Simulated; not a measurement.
System: GdCu5, a cell derived from the structure in space group 191 by a strain and random displacements, 12 atoms in the cell.

These are results of PBE, all-electron LAPW, point nucleus in a development build, not measurements.

k-mesh 1×3×3 Γ-centred; Fermi–Dirac smearing of 0.15 eV; starting moments Gd1 7, Gd7 7 μB; no spin–orbit coupling.

```xyz
12
Lattice="-0.1685 0.0005 8.0757 5.1001 -0.0195 -0.1044 -2.5670 4.3598 0.0525" Properties=species:S:1:pos:R:3 pbc="T T T"
Gd    3.8329    0.2680    6.4230
Cu    0.3446    2.5487    0.4187
Cu    1.4423    1.8199    6.4402
Cu    2.9415    2.4573    0.3312
Cu   -1.0863    3.1576    6.5056
Cu    1.5142    0.2606    0.4401
Gd    4.0944    0.2652    2.4235
Cu    0.1457    2.4808    4.4217
Cu    1.5950    1.7888    2.4650
Cu    2.6604    2.3824    4.3791
Cu   -1.0585    3.2083    2.4849
Cu    1.4131    0.2198    4.3710
```

(1) Is the cell under compression or tension, and by how much?

(2) Which atom feels the largest force? Give all forces.

(3) What net moment does the cell keep?

Answers

(1) The pressure is 3.47 GPa, so at these settings the cell is compressed and would expand.

(2) Cu9, 1.317 eV/Å.

```csv
atom,Fx (eV/Å),Fy (eV/Å),Fz (eV/Å),moment (μB)
Gd1,1.063,0.230,-0.007,6.89
Cu2,0.230,-0.356,0.280,0.01
Cu3,-0.449,-0.543,0.081,0.01
Cu4,-0.684,-0.365,0.211,0.01
Cu5,-0.571,0.152,-0.314,0.01
Cu6,0.276,0.754,-0.258,0.01
Gd7,-0.203,0.249,-0.237,6.89
Cu8,0.174,-0.316,0.272,0.02
Cu9,-0.567,-0.430,-1.108,0.01
Cu10,0.726,0.443,0.774,0.02
Cu11,0.043,-0.255,-0.357,0.01
Cu12,-0.036,0.438,0.665,0.02
```
Site moments are counted near each atom and needn't add up to the net moment.

(3) 14.30 μB per cell.

The k-mesh is coarse, so these values belong to this mesh and can lie far from the converged ones. With an open f shell the self-consistent state may not be the lowest one.
